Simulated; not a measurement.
A trial structure of CrB3P4 was built thus: species swapped into a database cell of Cu3AsS4 (P-43m, No. 215), with B on the Cu sites, Cr on the As sites and P on the S sites. Lengths were set from tabulated atomic sizes, so they are only a guess.

```
CELL_PARAMETERS angstrom
4.74397 0.00000 0.00000
0.00000 4.74397 0.00000
0.00000 0.00000 4.74397
ATOMIC_POSITIONS crystal
Cr 0.00000 0.00000 0.00000
B 0.00000 0.50000 0.50000
B 0.50000 0.50000 0.00000
B 0.50000 0.00000 0.50000
P 0.25268 0.74732 0.74732
P 0.74732 0.74732 0.25268
P 0.74732 0.25268 0.74732
P 0.25268 0.25268 0.25268
```

All numbers below come from an electronic-structure code, DFT PBE, scalar-relativistic, plane waves, PAW. Cutoff 420 eV, Gaussian smearing, Γ-centred meshes. Cell and atoms relax first on a coarse mesh, the cell is then made exact in the group found at 0.06 to 0.08 Å, and last on a converged mesh; the steps can't lower the symmetry of their start. Collinear spin, starting moments Cr 3.0 μB.

A guess keeps its type if space group and coordination stay and the shape of the cell changes little (axis ratios within about 15 %, angles within 6°); the volume may change.

Question: Does this structure survive the relaxation?

Answer: It keeps its type. The symmetry stays P-43m (No. 215). The volume per atom grows by 1.7 %, from 13.3 to 13.6 Å³. The shortest distance goes from 2.05 Å (B–P) to 2.02 Å (B–P). Counting neighbours within 15 % of an atom's shortest distance, the start has B 4, Cr 4, P 4 and the end B 4, Cr 4, P 4.

The last run used collinear spin, a 6×6×6 mesh for its 8-atom cell and Gaussian smearing of 0.10 eV. Another magnetic order may lie lower. A later test with randomly moved atoms came back to the same energy, though modes that don't fit the test's cell weren't probed.

Timing: of two of the runs behind this (PBE cell relaxation; inputs of 8 atoms), the shorter took 20 s of wall time and the longer 33 s, on one thread of Intel Xeon Platinum 8488C (Sapphire Rapids). Launch command: `dft run input.yaml --threads 1 --pin off --max-ram 2560MiB --backend cpu --events-out ev --progress --plain --runs-dir out`. The hosts were shared, so the times are rough. The program was a development build.
